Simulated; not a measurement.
# From a trial cell to the properties of RaPtSb (space group P-6m2, from a cell of BaSbPt)

Method: PBEsol, scalar-relativistic; no spin polarisation; PAW, 600 eV, Γ-centred 8×8×6 mesh, 0.05 eV Gaussian smearing; PAW files: the program's generated set soft_2.

This is a trial structure made by placing the elements on a prototype's sites, so it needn't be the stable form.

Starting cell:

```
Ra Pt Sb
1.0
     5.04901    0.00000    0.00000
    -2.52450    4.37257    0.00000
     0.00000    0.00000    5.51147
Ra Pt Sb
1 1 1
Direct
  0.00000 0.00000 0.00000
  0.33333 0.66667 0.50000
  0.66667 0.33333 0.50000
```

The first steps of the search for zero pressure:

```tsv
run	level	k-mesh	kind	V (Å³/atom)	P (GPa)	gap on the mesh (eV)
1	PBEsol	4×4×4	fixed cell	40.56	-9.6	metal
2	PBEsol	4×4×4	shape and atoms relaxed, volume fixed	40.56	-9.0	metal
```

**Question.** At which volume does PBEsol reach zero pressure?

**Answer.** 30.32 Å³/atom, about 25.3 % under the start.

The steps that followed:

```tsv
run	level	k-mesh	kind	V (Å³/atom)	P (GPa)	E − E(final) (meV/atom)	gap on the mesh (eV)
3	PBEsol	4×4×4	shape and atoms relaxed, volume fixed	38.53	-8.3	–	metal
4	PBEsol	4×4×4	shape and atoms relaxed, volume fixed	36.60	-7.3	–	metal
5	PBEsol	4×4×4	shape and atoms relaxed, volume fixed	34.77	-5.9	–	metal
6	PBEsol	4×4×4	shape and atoms relaxed, volume fixed	33.04	-4.0	–	metal
7	PBEsol	4×4×4	shape and atoms relaxed, volume fixed	31.38	-1.6	–	metal
8	PBEsol	4×4×4	shape and atoms relaxed, volume fixed	30.51	0.1	–	metal
9	PBEsol	8×8×6	shape and atoms relaxed, volume fixed	30.51	-0.4	0.3	metal
10	PBEsol	8×8×6	shape and atoms relaxed, volume fixed	30.39	-0.2	0.0	metal
11	PBEsol	8×8×6	shape and atoms relaxed, volume fixed	30.32	0.0	0.0	metal
```

Cell and atoms are those of this level's equilibrium.

The final structure (symmetry read at 0.01 Å). Symmetry: P-6m2, No. 187, hexagonal system. The conventional cell has a = 4.554 Å, b = 4.554 Å, c = 5.064 Å, α = 90.00°, β = 90.00°, γ = 120.00°. Around Ra (site symmetry -6m2) lie 6 Pt at 3.65 Å and 6 Sb at 3.65 Å. Pt (site symmetry -6m2) is surrounded by 3 Sb at 2.63 Å. Sb (site symmetry -6m2) is surrounded by 3 Pt at 2.63 Å. (Neighbours are counted to 15 % beyond the shortest distance.)

At the final geometry the gap, band path included, is zero (metallic). Against the elements' standard states, run alike and uncorrected, the formation energy is -0.82 eV/atom. The runs in the table took roughly 9 core-minutes.

**Why it comes out so.**

With 53 valence electrons in the calculation's cell and no magnetic order, the bands, two electrons each, can't all be full or empty: band theory demands a metal. (Only strong correlation, outside this picture, could make a Mott insulator of it.)

Scalar-relativistic only: spin–orbit splittings of the heavy atoms' levels are missing. Spin polarisation wasn't tried.
